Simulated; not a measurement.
## Structures of Be3Sb: which is lowest?

Plane-wave DFT with scalar-relativistic PAW potentials, cutoff 420 eV, Γ-centred meshes chosen by cell and gap, Gaussian smearing with energies taken to zero width. Every cell was relaxed (cell and atoms) in a run of its own, within the symmetry of its start. Functional: PBE.

Relaxed structures (starts from databases or built by putting these elements on another compound's sites):
A. Fm-3m, 4 atoms in the computed cell, a = 6.022 Å; sites (symmetry × multiplicity) Be -43m × 8 + m-3m × 4, Sb m-3m × 4; start: built
B. P6_3/mmc, 8 atoms in the computed cell, a = 4.500 Å, c = 6.862 Å; sites (symmetry × multiplicity) Be -6m2 × 2 + 3m. × 4, Sb -6m2 × 2; start: built
C. R-3c, 8 atoms in the computed cell, a = 5.940 Å, c = 10.549 Å; sites (symmetry × multiplicity) Be .2 × 18, Sb -3. × 6; start: built

Rank them by energy. Could pressure change the order?

| structure | group | E − E(lowest) (meV/atom) | V (Å³/atom) | gap on mesh (eV) |
| --- | --- | --- | --- | --- |
| C | R-3c | 0.0 | 13.43 | 0.00 |
| A | Fm-3m | 280 | 13.65 | 0.00 |
| B | P6_3/mmc | 356 | 15.04 | 0.00 |

C is lowest, 280 meV/atom under A. The lowest is also the densest of these, so pressure wouldn't bring one of the others in at first order. Other structures may lie lower than all of these, and vibrations aren't counted.

Spin-orbit coupling is left out, which matters for the bands of heavy elements.

Cost: 3 timed runs behind this (PBE cell relaxation; inputs of 4 to 8 atoms) took 23 s to 2.1 min of wall time each, on one thread of Arm Neoverse V2. Launch command: `dft run input.yaml --threads 1 --pin off --max-ram 2560MiB --backend cpu --events-out ev --progress --plain --runs-dir out`. The hosts were shared, so the times are rough. The program was a development build.
